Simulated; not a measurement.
Theory: DFT PBE, scalar-relativistic, plane waves, PAW, and for the lanthanide a 4f-in-core norm-conserving potential. All cells share a 690 eV cutoff and Γ-centred k meshes spaced about 0.3 Å⁻¹ or finer (0.25 for metals, 2π included). No spin polarisation in the final relaxations.

All energies are static (0 K, no zero-point motion). All come from trial cells, and lower structures may exist.

Task: These unrelaxed guesses for CaTb2F2 are each relaxed within their symmetry. Order them by the energy at which they end, lowest first.
1.

```cif
data_structure
_symmetry_space_group_name_H-M 'P-6m2'
_symmetry_Int_Tables_number 187
_cell_length_a 4.3714
_cell_length_b 4.3714
_cell_length_c 7.1440
_cell_angle_alpha 90.000
_cell_angle_beta 90.000
_cell_angle_gamma 120.000
_cell_volume 118.23
loop_
_atom_site_label
_atom_site_type_symbol
_atom_site_symmetry_multiplicity
_atom_site_Wyckoff_symbol
_atom_site_fract_x
_atom_site_fract_y
_atom_site_fract_z
_atom_site_occupancy
Ca1 Ca 1 b 0.00000 0.00000 0.50000 1
Tb1 Tb 2 i 0.66667 0.33333 0.70394 1
F1 F 2 g 0.00000 0.00000 0.22505 1
```

2.

```cif
data_structure
_symmetry_space_group_name_H-M 'I4_1/amd:1'
_symmetry_Int_Tables_number 141
_cell_length_a 6.0625
_cell_length_b 6.0625
_cell_length_c 10.7780
_cell_angle_alpha 90.000
_cell_angle_beta 90.000
_cell_angle_gamma 90.000
_cell_volume 396.14
loop_
_atom_site_label
_atom_site_type_symbol
_atom_site_symmetry_multiplicity
_atom_site_Wyckoff_symbol
_atom_site_fract_x
_atom_site_fract_y
_atom_site_fract_z
_atom_site_occupancy
Ca1 Ca 4 a 0.00000 0.00000 0.00000 1
Tb1 Tb 8 d 0.50000 0.75000 0.12500 1
F1 F 8 e 0.00000 0.00000 0.23893 1
```

3.

```cif
data_structure
_symmetry_space_group_name_H-M 'P4/mmm'
_symmetry_Int_Tables_number 123
_cell_length_a 4.1013
_cell_length_b 4.1013
_cell_length_c 7.2037
_cell_angle_alpha 90.000
_cell_angle_beta 90.000
_cell_angle_gamma 90.000
_cell_volume 121.17
loop_
_atom_site_label
_atom_site_type_symbol
_atom_site_symmetry_multiplicity
_atom_site_Wyckoff_symbol
_atom_site_fract_x
_atom_site_fract_y
_atom_site_fract_z
_atom_site_occupancy
Ca1 Ca 1 a 0.00000 0.00000 0.00000 1
Tb1 Tb 2 h 0.50000 0.50000 0.32047 1
F1 F 2 e 0.00000 0.50000 0.50000 1
```

4.

```cif
data_structure
_symmetry_space_group_name_H-M 'P-3m1'
_symmetry_Int_Tables_number 164
_cell_length_a 3.7943
_cell_length_b 3.7943
_cell_length_c 6.7867
_cell_angle_alpha 90.000
_cell_angle_beta 90.000
_cell_angle_gamma 120.000
_cell_volume 84.62
loop_
_atom_site_label
_atom_site_type_symbol
_atom_site_symmetry_multiplicity
_atom_site_Wyckoff_symbol
_atom_site_fract_x
_atom_site_fract_y
_atom_site_fract_z
_atom_site_occupancy
Ca1 Ca 1 a 0.00000 0.00000 0.00000 1
Tb1 Tb 2 d 0.33333 0.66667 0.29320 1
F1 F 2 d 0.33333 0.66667 0.62510 1
```

Result: 2 (ends in I4_1/amd, 0 meV/atom), 4 (ends in P-3m1, 21 meV/atom), 1 (ends in P-6m2, 32 meV/atom), 3 (ends in P4/mmm, 55 meV/atom).

The k mesh leaves some 4 meV/atom of noise in the energy of each metallic cell. Cells relaxed within their symmetry can be saddle points. Some structure types and database cells were kept out of the candidates from the start, so a known form may be missing.

The lanthanide is trivalent by construction, without f bands, f moments or other valences.

Cost: 8 of the runs behind this (PBE cell relaxation; inputs of 5 to 10 atoms) needed 90 s to 11 min of wall time each (median 4.3 min), on one thread of Arm Neoverse N1. Launch command: `dft run input.yaml --threads 1 --pin off --max-ram 2816MiB --backend cpu --events-out ev --progress --plain --runs-dir out`. The hosts were shared with other jobs. The program was a development build.
